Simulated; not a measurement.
CrB-type GdGe

Computed with an electronic-structure code (plane waves, PAW, 420 eV cutoff): PBE+U (U_eff = 6 eV on Gd 4f), scalar-relativistic, collinear spin, Γ-centred 8×8×8 mesh, 0.05 eV Gaussian smearing. The datasets are the program's generated set soft_2.

```yaml
crystal:
  lattice:
    - [2.16424, -5.44889, 0.00000]
    - [2.16424, 5.44889, 0.00000]
    - [0.00000, 0.00000, 4.02186]
  atoms:
    - { symbol: Gd, position: [0.86054, 0.13946, 0.25000] }
    - { symbol: Gd, position: [0.13946, 0.86054, 0.75000] }
    - { symbol: Ge, position: [0.58228, 0.41772, 0.25000] }
    - { symbol: Ge, position: [0.41772, 0.58228, 0.75000] }
```

The start was a prototype's sites filled with these elements, not a measured cell.

Magnetic state: ferromagnetic, site spin moments Gd 7.16 μB.

The run above is the reference. The same cell was run again with other input settings; several of them aren't fit for production, so the rows show the settings' effect and aren't properties of the material.

```tsv
keys changed	outcome	ΔE (meV/atom)	P (GPa)	gap on the mesh (eV)	cell moment (μB)	largest force component (eV/Å)	SCF iterations	rough core-seconds	new warnings
none (reference)	converged	0.0	0.0	metal	14.77	0.006	–	–	–
scf.n_extra_bands: 16; basis.ecutrho_ratio: 4 → 12; scf.occupations.width: 0.05 → null; scf.occupations.method: "gaussian" → "tetrahedron_uncorrected"	converged	11.6	0.1	metal	14.80	0.014	20	180	band table not solved further
basis.ecutrho_ratio: 4 → 8; kpoints.mp_grid.shift: [0.5, 0.5, 0.5]	converged	0.9	-0.1	metal	14.71	0.040	11	70	–
scf.mixing.algorithm: "anderson"; scf.mixing.beta: 0.05; scf.mixing.ndim: 16; scf.lower_state_search: "standard"	converged	0.0	0.0	metal	14.77	0.006	23	150	–
scf.algorithm: "density_mixing"	converged	0.0	0.0	metal	14.77	0.006	12	110	–
```

ΔE is the energy with the smearing extrapolated to zero. It is left out where the change alters the Hamiltonian or the spin treatment. The varied runs start from atomic densities (corrected by the program's trained start where that serves), with the default search for lower states unless a row changes it, while the reference went on from a saved state, so a magnet may end in another state whatever the setting.

Question: What happens with these changes: scf.occupations.method: "gaussian" → "fermi_dirac"; scf.occupations.width: 0.05 → 0.3; kpoints.mp_grid.shift: [0.5, 0.5, 0.5]?

Answer: outcome converged, ΔE (meV/atom) 0.0, P (GPa) 0.4, gap on the mesh (eV) metal, cell moment (μB) 14.61, largest force component (eV/Å) 0.035, SCF iterations 12, rough core-seconds 80.

Question: What happens with these changes: hamiltonian.xc: "pbe" → "revpbe"?

Answer: outcome converged, P (GPa) 1.5, gap on the mesh (eV) metal, cell moment (μB) 14.79, largest force component (eV/Å) 0.020, SCF iterations 12, rough core-seconds 100.

Of the reference: Scalar-relativistic only: spin–orbit splittings of the heavy atoms' levels are missing. The run wasn't fully tested for a lower electronic state. Site moments are of spin, integrated over atomic spheres. The moments were started parallel, and the real magnetic order may be another.

Hardware used for the timed runs behind this: 2 threads of Arm Neoverse V2. The hosts were shared with other jobs. The program was a development build.
